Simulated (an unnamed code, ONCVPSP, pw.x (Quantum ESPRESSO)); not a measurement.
## From atom to crystal: ONCV potential for H

* Element: hydrogen (H)
* Generator: ONCVPSP 4.0.1
* Type: optimised norm-conserving Vanderbilt (ONCV)
* Functional: PBE
* Relativity: scalar-relativistic
* Frozen core: none
* Valence charge: 1
* Reference configuration: 1s1
* Partial waves: 1s: rc 1.50 bohr, ncon 4, nbas 8, qcut 6.8 1/bohr, local
* Local potential: the s channel
* Core correction: none

Atomic tests: cutoffs needed: 12 Ha and 17 Ha (the cutoffs (Ha) at which the residual kinetic energy of the hardest occupied pseudo-wave falls to 1 and 0.1 mHa per electron); ghost test: no bound ghost flagged; no localised positive-energy state flagged.

Crystal test: bcc H in pw.x 7.5, no spin, 18³ k-points, Fermi–Dirac smearing 0.01 Ry, cutoffs 40/160 Ry. The reference is all-electron LAPW (unnamed code) with the same functional, mesh and smearing; V0 and B0 come from Birch–Murnaghan fits to the pressures at five volumes. Errors are pseudo minus all-electron; Δ is the rms difference of the E(V) curves that follow from these fits, minima aligned, over ±6 % about the mean V0. Mesh and smearing are coarse, so the numbers serve the comparison and aren't converged zero-temperature values; the lattice is a test structure that the element need not adopt.

All-electron: a0 = 1.811 Å (V0 = 2.97 Å³/atom), B0 = 107.8 GPa.

Problem. How far does the potential miss the all-electron equation of state?

Solution. mean pressure error (GPa): +6.07; a0 (Å): 1.845; a0 error (%): +1.89; B0 error (%): -3.6; Δ (meV/atom): 4.0. This is a poor potential for the solid.

```csv
V (Å³/atom),P all-electron (GPa),P pseudo (GPa)
2.881,3.34,10.24
2.957,0.38,6.84
3.033,-2.27,3.77
3.109,-4.64,1.01
3.185,-6.78,-1.47
```

Problem. At the middle volume, how do free energy and pressure move when the wave cutoff is lowered (ecutrho kept at four times it)?

Solution.

| cutoff (Ry) | shift of F (meV/atom) | shift of P (GPa) |
| --- | --- | --- |
| 18 | +114.9 | -11.75 |
| 24 | +35.7 | -4.97 |
| 32 | +3.7 | -0.94 |

Input at the middle volume:

```
&control
  calculation='scf', prefix='x', pseudo_dir='./', outdir='./tmp', tstress=.true., disk_io='none'
/
&system
  ibrav=0, nat=1, ntyp=1, ecutwfc=40, ecutrho=160, nbnd=7,
  occupations='smearing', smearing='fd', degauss=0.01
/
&electrons
  conv_thr=1e-09, mixing_beta=0.4, electron_maxstep=70
/
ATOMIC_SPECIES
H 1.0 H.UPF
CELL_PARAMETERS angstrom
  -0.91187954 0.91187954 0.91187954
  0.91187954 -0.91187954 0.91187954
  0.91187954 0.91187954 -0.91187954
ATOMIC_POSITIONS crystal
H 0.0000 0.0000 0.0000
K_POINTS automatic
18 18 18 0 0 0
```

```bash
pw.x < H.scf.in > H.scf.out
```

Lines of the output:

```
Message from routine setup:
     using ibrav=0 with symmetry is DISCOURAGED, use correct ibrav instead
     lattice parameter (alat)  =       2.9847  a.u.
     unit-cell volume          =      20.4677 (a.u.)^3
     number of electrons       =         1.00
     number of Kohn-Sham states=            7
     kinetic-energy cutoff     =      40.0000  Ry
     charge density cutoff     =     160.0000  Ry
     scf convergence threshold =      1.0E-09
     Exchange-correlation= PBE
     number of k points=   195  Fermi-Dirac smearing, width (Ry)=  0.0100
     iteration #  1     ecut=    40.00 Ry     beta= 0.40
     total energy              =      -1.06852203 Ry
     estimated scf accuracy    <       0.00000189 Ry
     iteration #  2     ecut=    40.00 Ry     beta= 0.40
     total energy              =      -1.06852331 Ry
     estimated scf accuracy    <       0.00000073 Ry
     iteration #  3     ecut=    40.00 Ry     beta= 0.40
     the Fermi energy is     3.6674 ev
!    total energy              =      -1.06852337 Ry
     estimated scf accuracy    <          9.6E-11 Ry
     smearing contrib. (-TS)   =      -0.00045177 Ry
     The total energy is F=E-TS. E is the sum of the following terms:
     one-electron contribution =       0.63167117 Ry
     hartree contribution      =       0.01765457 Ry
     xc contribution           =      -0.66144668 Ry
     ewald contribution        =      -1.05595065 Ry
     convergence has been achieved in   3 iterations
          total   stress  (Ry/bohr**3)                   (kbar)     P=       37.72
     Message from routine punch:
     Nothing written, as per user request (disk_io='none')
```

The run at the middle volume (195 k-points, 3 iterations) took about 2.2 s on one core of a shared host (Intel(R) Xeon(R) Processor @ 2.60GHz, 24 threads, 32 GiB, load 20).
